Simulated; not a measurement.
Theory: DFT PBE, scalar-relativistic, plane waves, PAW. Settings: cutoff 420 eV, Γ-centred meshes spaced at most about 0.3 Å⁻¹, and about 0.25 Å⁻¹ or finer for metals (2π included), Gaussian smearing. No spin polarisation in the final relaxations.

Temperature and zero-point effects are left out.

Two relaxed structures of Al₄NiPd₃:

A.

```
Al Ni Pd
1.0
    -3.03732    3.03732    3.03732
     3.03732   -3.03732    3.03732
     3.03732    3.03732   -3.03732
Al Ni Pd
4 1 3
Direct
  0.50000 0.50000 0.50000
  0.00000 0.50000 0.00000
  0.50000 0.00000 0.00000
  0.00000 0.00000 0.50000
  0.00000 0.00000 0.00000
  0.50000 0.00000 0.50000
  0.00000 0.50000 0.50000
  0.50000 0.50000 0.00000
```

B.

```
Al Ni Pd
1.0
     4.27674    0.00000    0.00000
     0.00000    4.27674    0.00000
     0.00000    0.00000    6.11941
Al Ni Pd
4 1 3
Direct
  0.50000 0.00000 0.75910
  0.00000 0.50000 0.75910
  0.50000 0.00000 0.24090
  0.00000 0.50000 0.24090
  0.50000 0.50000 0.00000
  0.00000 0.00000 0.00000
  0.00000 0.00000 0.50000
  0.50000 0.50000 0.50000
```

Problem. Which is lower in energy, and by how much?

Solution. They are level within the accuracy (6 meV/atom apart, with B the lower in these runs). A has space group Im-3m (No. 229), 14.0 Å³/atom and no gap on its mesh; B has space group P4/mmm (No. 123), 14.0 Å³/atom and no gap. In A, Al is surrounded by 2 Ni at 2.63 Å, 6 Pd at 2.63 Å and 6 Al at 3.04 Å; Ni has 8 Al at 2.63 Å and 6 Pd at 3.04 Å; around Pd lie 8 Al at 2.63 Å, 2 Ni at 3.04 Å and 4 Pd at 3.04 Å. In B, Al has 2 Ni at 2.60 Å, 6 Pd at 2.60–2.66 Å and 6 Al at 2.95–3.17 Å; around Ni lie 8 Al at 2.60 Å and 6 Pd at 3.02–3.06 Å; Pd on its first site is surrounded by 8 Al at 2.60 Å, 4 Ni at 3.02 Å and 2 Pd at 3.06 Å; 2 more sites not described. Both come from invented guesses.

For metals, differences of a few meV/atom aren't resolved. Trial moments died out on the coarse mesh in Im-3m and P4/mmm; another magnetic start might hold. Cells relaxed within their symmetry can be saddle points.

Wall time of the runs with 8 atoms in the input, where recorded: PBE single point (2 runs), 26 to 60 s each; PBE cell relaxation (2 runs), 2 to 3.7 min each. They ran on one thread of AMD EPYC 7571. Launch command: `dft run input.yaml --threads 1 --pin off --max-ram 2560MiB --backend cpu --events-out ev --progress --plain --runs-dir out`. The times give a sense of scale, and aren't a controlled comparison. The hosts were shared with other jobs. The program was a development build.
